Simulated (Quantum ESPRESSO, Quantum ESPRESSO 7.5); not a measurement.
**1T-PbI2, 1 layer: solver and mixing choices**

Which eigensolver and mixing suits 1T-PbI2, 1 layer? The physics should not care; the clock does.

Program: Quantum ESPRESSO 7.5. Level of theory: plane-wave DFT, PBE, GBRV ultrasoft pseudopotentials. Results are calculated unless marked as measured.

This is a report of a sequence of runs, with most program output left out.

## 1. Set-up

The cell holds 3 atoms: 2 I and 1 Pb. Its edges and angles: a = 4.660 Å, b = 4.660 Å, c = 18.789 Å, α = 90.0°, β = 90.0°, γ = 120.0°. It derives from PbI2. Vacuum lies along c.

## 2. Self-consistent run: david, local-TF mixing, beta 0.4, history 8

The first run is the reference of the series.

The input, c0.in:

```
&control
  prefix = 'c0'
  outdir = './out'
  pseudo_dir = './pseudo'
  calculation = 'scf'
  tprnfor = .true.
/
&system
  ibrav = 0
  nat = 3
  ntyp = 2
  ecutwfc = 40
  ecutrho = 200
  occupations = 'smearing'
  smearing = 'fd'
  degauss = 0.004
  assume_isolated = 'esm'
  esm_bc = 'bc1'
/
&electrons
  conv_thr = 1e-07
  mixing_beta = 0.4
  electron_maxstep = 80
  mixing_mode = 'local-TF'
  diagonalization = 'david'
  mixing_ndim = 8
/
ATOMIC_SPECIES
  I   126.9045  i_pbe_v1.uspp.F.UPF
  Pb  207.2000  pb_pbe_v1.uspp.F.UPF
CELL_PARAMETERS angstrom
  4.66000000000000 0.00000000000000 0.00000000000000
  -2.33000000000000 4.03567838163548 0.00000000000000
  0.00000000000000 0.00000000000000 18.78885438199983
ATOMIC_POSITIONS crystal
  I   0.666666666667 0.333333333333 -0.047604136624
  Pb  0.000000000000 0.000000000000 0.000000000000
  I   0.333333333333 0.666666666667 0.047604136624
K_POINTS automatic
  6 6 1 0 0 0
```

Run with:

```bash
> OMP_NUM_THREADS=1 mpirun -n 4 pw.x -nk 2 -in c0.in > c0.out
```

It took 26 s on 4 MPI ranks of Arm Neoverse V2, shared host; peak memory 0.48 GiB; 1.7 min of CPU time.

Read from the output:

```
free energy                                                    : -4018.0913 eV
Fermi energy                                                   : -3.799 eV
valence top, on the run's zero                                 : -4.561 eV
conduction bottom, on the run's zero                           : -2.997 eV
gap by band count                                              : 1.564 eV
vacuum line at the lower end of the cell, over the valence top : 4.561 eV
vacuum line at the upper end of the cell, over the valence top : 4.561 eV
```

Electrostatic potential energy of an electron; zero at the highest filled level of the SCF mesh. The potential energy, planar mean by z:

```
z (Å)  potential energy, planar mean (eV)
 -9.0                                4.56
 -8.5                                4.56
 -8.0                                4.56
 -7.5                                4.56
 -7.0                                4.56
 -6.5                                4.56
 -6.0                                4.56
 -5.5                                4.56
 -5.0                                4.56
 -4.5                                4.56
 -4.0                                4.55
 -3.5                                4.53
 -3.0                                4.45
 -2.5                                4.09
 -2.0                                2.63
 -1.5                               -3.48
 -1.0                               -11.3
 -0.5                               -14.4
  0.0                               -13.1
  0.5                               -14.4
  1.0                               -11.3
  1.5                               -3.48
  2.0                                2.63
  2.5                                4.09
  3.0                                4.45
  3.5                                4.53
  4.0                                4.55
  4.5                                4.56
  5.0                                4.56
  5.5                                4.56
  6.0                                4.56
  6.5                                4.56
  7.0                                4.56
  7.5                                4.56
  8.0                                4.56
  8.5                                4.56
  9.0                                4.56
```

The program's own clock; routines nest. Time by routine:

```
   routine  wall time (s)  calls
     PWSCF          25.74      1
 electrons          24.73      1
   c_bands          12.92     19
   cegterg          11.63     76
     h_psi           8.84    804
      fftw           7.91  11612
  vloc_psi           7.53    804
  sum_band           4.52     19
   mix_rho            3.6     19
      newd           3.05     19
      ffts           2.03   2129
    calbec           0.79    896
  v_of_rho           0.78     19
add_vuspsi           0.65    804
```

The vacuum levels are read from the outermost 0.7 Å of the cell on either side.

The run needed 18 iterations to bring the estimated error under 1e-07 Ry; the largest force on any atom, held or free, is 4.22 eV/Å, so this geometry is far from relaxed and its levels are not those of the real material.

Inside the slab this potential holds the local part of the pseudopotentials, which can be repulsive at the nuclei; only its value in the vacuum has a meaning of its own.

## 3. SCF with pw.x: david, plain mixing, beta 0.4, history 8

c1.in, as its differences from the input of step 2:

```diff
@@ -1,3 +1,3 @@
 &control
-  prefix = 'c0'
+  prefix = 'c1'
   outdir = './out'
@@ -23,3 +23,3 @@
   electron_maxstep = 80
-  mixing_mode = 'local-TF'
+  mixing_mode = 'plain'
   diagonalization = 'david'
```

Run with:

```bash
> OMP_NUM_THREADS=1 mpirun -n 4 pw.x -nk 2 -in c1.in > c1.out
```

It took 13 s on 4 MPI ranks; peak memory 0.64 GiB.

Numbers from this step:

- conduction bottom, on the run's zero: -2.998 eV
- gap by band count: 1.563 eV

The program's own clock; routines nest. Time by routine:

```
     routine  wall time (s)  calls
       PWSCF          12.71      1
   electrons           11.7      1
     c_bands           7.89      9
     cegterg           7.23     36
       h_psi           5.42    563
        fftw            4.7   6888
    vloc_psi           4.59    563
    sum_band           2.14      9
        newd           1.45      9
    init_run           0.57      1
      calbec           0.49    615
  add_vuspsi           0.41    563
h_psi:calbec           0.39    563
       s_psi           0.38    563
```

Counted from each run's own zero (the valence top), the vacuum level differs from the first run's by +0 meV.

## 4. SCF with pw.x: david, plain mixing, beta 0.7, history 8

c2.in, as its differences from the input of step 3:

```diff
@@ -1,3 +1,3 @@
 &control
-  prefix = 'c1'
+  prefix = 'c2'
   outdir = './out'
@@ -21,3 +21,3 @@
   conv_thr = 1e-07
-  mixing_beta = 0.4
+  mixing_beta = 0.7
   electron_maxstep = 80
```

Run with:

```bash
> OMP_NUM_THREADS=1 mpirun -n 4 pw.x -nk 2 -in c2.in > c2.out
```

It took 14 s on 4 MPI ranks; peak memory 0.36 GiB; 55 s of CPU time.

Numbers from this step:

```
Fermi energy                                                   : -3.798 eV
valence top, on the run's zero                                 : -4.560 eV
conduction bottom, on the run's zero                           : -2.996 eV
gap by band count                                              : 1.564 eV
vacuum line at the lower end of the cell, over the valence top : 4.560 eV
vacuum line at the upper end of the cell, over the valence top : 4.560 eV
```

The program's own clock; routines nest. Time by routine:

```
     routine  wall time (s)  calls
       PWSCF          13.25      1
   electrons          12.24      1
     c_bands           8.44      9
     cegterg           7.84     36
       h_psi           5.87    573
        fftw           5.06   7334
    vloc_psi           4.98    573
    sum_band           2.14      9
        newd           1.43      9
    init_run           0.57      1
      calbec           0.52    625
h_psi:calbec           0.43    573
  add_vuspsi           0.43    573
       s_psi           0.41    573
```

Counted from each run's own zero (the valence top), the vacuum level differs from the first run's by -1 meV.

## 5. SCF with pw.x: david, TF mixing, beta 0.4, history 8

c3.in, as its differences from the input of step 4:

```diff
@@ -1,3 +1,3 @@
 &control
-  prefix = 'c2'
+  prefix = 'c3'
   outdir = './out'
@@ -21,5 +21,5 @@
   conv_thr = 1e-07
-  mixing_beta = 0.7
+  mixing_beta = 0.4
   electron_maxstep = 80
-  mixing_mode = 'plain'
+  mixing_mode = 'TF'
   diagonalization = 'david'
```

Run with:

```bash
> OMP_NUM_THREADS=1 mpirun -n 4 pw.x -nk 2 -in c3.in > c3.out
```

The job ended after 27 s (4 MPI ranks; peak memory 0.52 GiB).

Numbers from this step:

| Item | Value |
| --- | --- |
| Fermi energy | -3.799 eV |
| valence top, on the run's zero | -4.561 eV |
| conduction bottom, on the run's zero | -2.997 eV |
| vacuum line at the lower end of the cell, over the valence top | 4.561 eV |
| vacuum line at the upper end of the cell, over the valence top | 4.561 eV |

The program's own clock; routines nest. Time by routine:

```
     routine  wall time (s)  calls
       PWSCF          26.84      1
   electrons          25.83      1
     c_bands          15.27     24
     cegterg           13.7     96
       h_psi          10.45    908
        fftw           9.45  13742
    vloc_psi           8.93    908
    sum_band           5.73     24
        newd           3.86     24
    v_of_rho           0.95     24
      calbec           0.93   1020
  add_vuspsi           0.75    908
h_psi:calbec           0.73    908
       s_psi           0.72    908
```

Counted from each run's own zero (the valence top), the vacuum level differs from the first run's by +0 meV.

## 6. SCF with pw.x: david, local-TF mixing, beta 0.7, history 8

c4.in, as its differences from the input of step 5:

```diff
@@ -1,3 +1,3 @@
 &control
-  prefix = 'c3'
+  prefix = 'c4'
   outdir = './out'
@@ -21,5 +21,5 @@
   conv_thr = 1e-07
-  mixing_beta = 0.4
+  mixing_beta = 0.7
   electron_maxstep = 80
-  mixing_mode = 'TF'
+  mixing_mode = 'local-TF'
   diagonalization = 'david'
```

Run with:

```bash
> OMP_NUM_THREADS=1 mpirun -n 4 pw.x -nk 2 -in c4.in > c4.out
```

Elapsed: 24 s, on 4 MPI ranks; peak memory 0.65 GiB.

The program's own clock; routines nest. Time by routine:

```
   routine  wall time (s)  calls
     PWSCF          23.44      1
 electrons          22.44      1
   c_bands          11.95     17
   cegterg          11.02     68
     h_psi           8.35    761
      fftw           7.42  10842
  vloc_psi           7.11    761
  sum_band           4.03     17
   mix_rho            3.2     17
      newd           2.71     17
      ffts            1.8   1879
    calbec           0.74    845
  v_of_rho            0.7     17
add_vuspsi           0.61    761
```

Counted from each run's own zero (the valence top), the vacuum level differs from the first run's by -0 meV.

## 7. Ground state: david, local-TF mixing, beta 0.2, history 8

c5.in, as its differences from the input of step 6:

```diff
@@ -1,3 +1,3 @@
 &control
-  prefix = 'c4'
+  prefix = 'c5'
   outdir = './out'
@@ -21,3 +21,3 @@
   conv_thr = 1e-07
-  mixing_beta = 0.7
+  mixing_beta = 0.2
   electron_maxstep = 80
```

Run with:

```bash
> OMP_NUM_THREADS=1 mpirun -n 4 pw.x -nk 2 -in c5.in > c5.out
```

Run time: 28 s. Hardware: 4 MPI ranks; peak memory 0.38 GiB; 1.8 min of CPU time.

The program's own clock; routines nest. Time by routine:

```
   routine  wall time (s)  calls
     PWSCF          26.99      1
 electrons          25.98      1
   c_bands          12.92     21
   cegterg          11.62     84
     h_psi           8.88    797
      fftw           8.04  11824
  vloc_psi           7.58    797
  sum_band           4.98     21
   mix_rho           3.98     21
      newd           3.37     21
      ffts           2.22   2379
  v_of_rho           0.86     21
    calbec            0.8    897
add_vuspsi           0.65    797
```

Counted from each run's own zero (the valence top), the vacuum level differs from the first run's by -0 meV.

## 8. SCF with pw.x: david, local-TF mixing, beta 0.4, history 4

c6.in, as its differences from the input of step 7:

```diff
@@ -1,3 +1,3 @@
 &control
-  prefix = 'c5'
+  prefix = 'c6'
   outdir = './out'
@@ -21,3 +21,3 @@
   conv_thr = 1e-07
-  mixing_beta = 0.2
+  mixing_beta = 0.4
   electron_maxstep = 80
@@ -25,3 +25,3 @@
   diagonalization = 'david'
-  mixing_ndim = 8
+  mixing_ndim = 4
 /
```

Run with:

```bash
> OMP_NUM_THREADS=1 mpirun -n 4 pw.x -nk 2 -in c6.in > c6.out
```

It took 25 s on 4 MPI ranks; peak memory 0.63 GiB.

Read from the output:

```
Fermi energy                                                   : -3.800 eV
valence top, on the run's zero                                 : -4.562 eV
conduction bottom, on the run's zero                           : -2.998 eV
vacuum line at the lower end of the cell, over the valence top : 4.562 eV
vacuum line at the upper end of the cell, over the valence top : 4.562 eV
```

The program's own clock; routines nest. Time by routine:

```
   routine  wall time (s)  calls
     PWSCF          24.32      1
 electrons          23.29      1
   c_bands          12.05     18
   cegterg          10.73     72
     h_psi           8.16    755
      fftw           7.36  10610
  vloc_psi           6.97    755
  sum_band           4.33     18
   mix_rho           3.42     18
      newd           2.87     18
      ffts           1.94   2004
  v_of_rho           0.77     18
    calbec           0.74    843
add_vuspsi           0.59    755
```

Counted from each run's own zero (the valence top), the vacuum level differs from the first run's by +1 meV.

## 9. SCF with pw.x: cg, local-TF mixing, beta 0.4, history 8

c7.in, as its differences from the input of step 8:

```diff
@@ -1,3 +1,3 @@
 &control
-  prefix = 'c6'
+  prefix = 'c7'
   outdir = './out'
@@ -24,4 +24,4 @@
   mixing_mode = 'local-TF'
-  diagonalization = 'david'
-  mixing_ndim = 4
+  diagonalization = 'cg'
+  mixing_ndim = 8
 /
```

Run with:

```bash
> OMP_NUM_THREADS=1 mpirun -n 4 pw.x -nk 2 -in c7.in > c7.out
```

Wall time 17 s (4 MPI ranks); peak memory 0.64 GiB; 69 s of CPU time.

Read from the output:

```
Fermi energy                                                   : -3.799 eV
valence top, on the run's zero                                 : -4.561 eV
conduction bottom, on the run's zero                           : -2.997 eV
vacuum line at the lower end of the cell, over the valence top : 4.561 eV
vacuum line at the upper end of the cell, over the valence top : 4.561 eV
```

The program's own clock; routines nest. Time by routine:

```
  routine  wall time (s)  calls
    PWSCF          16.91      1
electrons          15.91      1
  c_bands           8.78     12
 ccgdiagg           6.93     48
    h_psi           6.28   2449
  hs_1psi           5.52   2405
     fftw           5.06   7258
 vloc_psi           4.85   2449
 sum_band           2.81     12
  mix_rho           2.11     12
     newd           1.88     12
   wfcrot           1.51     44
     ffts            1.2   1254
   calbec           1.17   4918
```

Counted from each run's own zero (the valence top), the vacuum level differs from the first run's by +0 meV.

## 10. Self-consistent run: ppcg, local-TF mixing, beta 0.4, history 8

c8.in, as its differences from the input of step 9:

```diff
@@ -1,3 +1,3 @@
 &control
-  prefix = 'c7'
+  prefix = 'c8'
   outdir = './out'
@@ -24,3 +24,3 @@
   mixing_mode = 'local-TF'
-  diagonalization = 'cg'
+  diagonalization = 'ppcg'
   mixing_ndim = 8
```

Run with:

```bash
> OMP_NUM_THREADS=1 mpirun -n 4 pw.x -nk 2 -in c8.in > c8.out
```

It took 0.5 s on 4 MPI ranks; peak memory 0.09 GiB.

The program refused the input before any cycle.

The fault put into the input: an eigensolver that this release has dropped (electrons.diagonalization = "ppcg").

The message: “iosys (1): PPCG diagonalization not supported anymore (Dec. 2024)”. This release no longer has that solver; david, paro or rmm-davidson serve.

(Continued in part 2 of 2.)

[Logs are printed without paths, hosts, clocks, repeated set-up lines and the standing remarks that a program may print on its own settings, such as how far it seeks lower states.]

[Hosts, paths, dates, database ids (printed as entryN), source tags and the programs' standing remarks are cut or masked in the printed files.]

[Maps of the electrostatic potential energy from the unnamed code leave out the sawtooth potential of an applied field or a dipole correction, so their vacuum need not be flat; planar profiles and work functions include it.]
